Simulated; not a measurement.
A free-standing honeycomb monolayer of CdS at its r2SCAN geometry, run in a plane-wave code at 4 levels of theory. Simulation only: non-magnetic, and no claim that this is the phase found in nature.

The LDA input:
```yaml
crystal:
  lattice:
    - [4.2229049764, 0.0, 0.0]
    - [-2.1114524882, 3.6571429873, 0.0]
    - [0.0, 0.0, 24.6]
  atoms:
    - { symbol: Cd, position: [0.3333333333, 0.6666666667, 0.3333015804] }
    - { symbol: S, position: [0.6666666667, 0.3333333333, 0.3333650863] }
  periodic: [true, true, false]
kpoints:
  mp_grid: { grid: [12, 12, 1] }
  band_path:
    path: [[0.0, 0.0, 0.0], [0.5, 0.0, 0.0], [0.3333333333, 0.3333333333, 0.0]]
    npoints: 1
hamiltonian:
  xc: lda
scf:
  occupations: { method: fixed }
  n_extra_bands: 4
output:
  forces: true
  stress: true
  eigenvalues: true
```

Main results, then, where recorded, the levels near the gap in eV from the Fermi energy (columns number the bands from 0), one row a point of the path (Γ, M, K):
```
Crystal: 2 atoms, lattice volume = 379.917 Å³
Symmetry: 6 space group operations
Space group: P3m1 (ITA 156)
```
```
Basis set: ecut = 420 eV, 7361 PW (Γ)
k-points: 19 of 144 (time reversal used)
SCF 1 converged in 6 iterations: F = -8987.857891 eV  dr2 = 9.09e-8
Free energy (F): -8987.857891 eV
Fermi energy:    -6.061557 eV
--- 2D stress c σ (N/m, compression-positive) ---
       -1.538025       0.000000       0.000000
        0.000000      -1.538025       0.000000
        0.000000       0.000000       0.000000
  P = ½ c Tr σ = -1.5380 N/m
```
```tsv
band_8	band_9	band_10	band_11	band_12	band_13	band_14	band_15
-7.168	-6.928	-1.263	0.000	0.000	1.466	5.292	5.596
-7.186	-6.795	-3.760	-1.391	-0.236	3.656	4.497	7.139
-7.213	-6.600	-3.582	-2.562	-0.090	4.619	5.320	7.271
```

LDA gives a direct gap of 1.47 eV at Γ.

r2SCAN. Against the first input these blocks differ (the band path and keys that only write files left aside):
```yaml
hamiltonian:
  xc: r2scan
```

```
Basis set: ecut = 500 eV, 9707 PW (Γ)
k-points: 19 of 144 (time reversal used)
SCF 1 converged in 7 iterations: F = -9174.950515 eV  dr2 = 1.55e-9
Free energy (F): -9174.950515 eV
Fermi energy:    -5.909339 eV
--- 2D stress c σ (N/m, compression-positive) ---
        0.002447       0.000000       0.000000
        0.000000       0.002447       0.000000
        0.000000       0.000000       0.000000
  P = ½ c Tr σ = 0.0024 N/m
```
```tsv
band_8	band_9	band_10	band_11	band_12	band_13	band_14	band_15
-7.452	-7.229	-1.340	0.000	0.000	2.150	5.617	5.805
-7.470	-7.024	-3.713	-1.412	-0.339	4.268	5.033	7.657
-7.496	-6.831	-3.514	-2.581	-0.200	5.196	5.925	7.707
```

r2SCAN gives a direct gap of 2.15 eV at Γ. The mean stress is close to zero (0.00 N/m).

**Question.** In the first input these blocks are replaced (the band path and keys that only write files left aside):
```yaml
kpoints:
  mp_grid: { grid: [6, 6, 1] }
hamiltonian:
  xc: hse06
```
What comes out?

**Answer.**
```
Basis set: ecut = 420 eV, 7361 PW (Γ)
k-points: 7 of 36 (time reversal used)
SCF 1 stopped early in 2 iterations: F = -9157.323615 eV  dr2 = 2.73e-4
Exchange kernel: α = 0.2500, screened, ω = 0.2079 Å⁻¹, Wigner–Seitz truncation, v(0) = 1046.8304 eV·Å³, q-mesh 6×6×1
SCF 2 stopped early in 7 iterations: F = -9161.663514 eV  dr2 = 1.42e-6
hybrid outer 1: dexx = +7.998e-3 eV, tail = 2.40e-5 eV
SCF 3 converged in 6 iterations: F = -9161.663565 eV  dr2 = 2.62e-10
hybrid outer 2: dexx = +2.180e-7 eV, tail = 2.04e-8 eV, Δε = 3.13e-3 eV, ΔF = 1.81e-4 eV/Å
Free energy (F): -9161.663565 eV
Fermi energy:    -6.260188 eV
--- 2D stress c σ (N/m, compression-positive) ---
        0.052642       0.000000       0.000000
        0.000000       0.052642       0.000000
        0.000000       0.000000       0.000000
  P = ½ c Tr σ = 0.0526 N/m
```
```tsv
band_8	band_9	band_10	band_11	band_12	band_13	band_14	band_15
-8.374	-8.094	-1.451	0.000	0.000	2.728	5.840	6.008
-8.390	-7.876	-3.901	-1.449	-0.416	4.924	5.539	8.061
-8.415	-7.689	-3.687	-2.658	-0.273	5.720	6.706	8.132
```
The HSE06 gap is direct at Γ: 2.73 eV. The mean stress, +0.1 N/m, is small, and the program warns that its thresholds are loose for a hybrid's stress.

HSE06+SOC. Against the first input these blocks differ (the band path and keys that only write files left aside):
```yaml
kpoints:
  mp_grid: { grid: [6, 6, 1] }
hamiltonian:
  xc: hse06
scf:
  occupations: { method: fixed }
  n_extra_bands: 8
magnetization:
  noncollinear: true
  spin_orbit: true
output:
  eigenvalues: true
```

```
Basis set: ecut = 420 eV, 7361 PW (Γ)
k-points: 7 of 36 (time reversal used)
SCF 1 stopped early in 5 iterations: F = -9160.018195 eV  dr2 = 9.67e-5
Exchange kernel: α = 0.2500, screened, ω = 0.2079 Å⁻¹, Wigner–Seitz truncation, v(0) = 1046.8304 eV·Å³, q-mesh 6×6×1
SCF 2 stopped early in 6 iterations: F = -9160.737099 eV  dr2 = 4.43e-6
hybrid outer 1: dexx = +7.945e-3 eV, tail = 3.12e-5 eV
SCF 3 converged in 3 iterations: F = -9160.737158 eV  dr2 = 6.45e-8
hybrid outer 2: dexx = +2.974e-7 eV, tail = 1.50e-7 eV, Δε = 3.06e-3 eV
Free energy (F): -9160.737158 eV
Fermi energy:    -6.246117 eV
```
```tsv
band_16	band_17	band_18	band_19	band_20	band_21	band_22	band_23	band_24	band_25	band_26	band_27	band_28	band_29	band_30	band_31
-8.167	-8.167	-7.911	-7.911	-1.469	-1.469	-0.032	-0.032	0.000	0.000	2.713	2.713	5.827	5.827	5.996	5.996
-8.202	-8.202	-7.765	-7.765	-3.916	-3.916	-1.468	-1.468	-0.431	-0.431	4.906	4.906	5.521	5.521	8.047	8.047
-8.256	-8.228	-7.806	-7.433	-3.717	-3.686	-2.707	-2.649	-0.296	-0.280	5.693	5.699	6.674	6.708	8.112	8.126
```

HSE06+SOC gives a direct gap of 2.71 eV at Γ.

The hybrids run on coarser meshes, which limits their stresses and small splittings of levels.

Totals of different functionals, or with and without spin-orbit coupling, can't be compared.

Only the levels marked +SOC include spin-orbit coupling.

The meshes of the hybrids are coarse, so their gaps aren't converged to the digits shown.

For some runs the program warns that the potential is rough where the density is thin, which bears on empty states near the vacuum.

Run times: 7 timed runs behind this (inputs of 2 atoms) needed 5.1 to 61 s of wall time each (median 26 s), on 2 threads of AMD EPYC 7R13 (Zen 3), plus one NVIDIA H100 GPU for 4 of the runs. Of these: LDA single point, 5.1 s on 2 threads; r2SCAN single point, 13 s on 2 threads; r2SCAN relaxation, 26 s on one NVIDIA H100 GPU, with 2 threads; HSE06 single point, 50 s on one NVIDIA H100 GPU, with 2 threads. The times give a sense of scale, and aren't a controlled comparison. The hosts were shared with other jobs. The program was a development build.
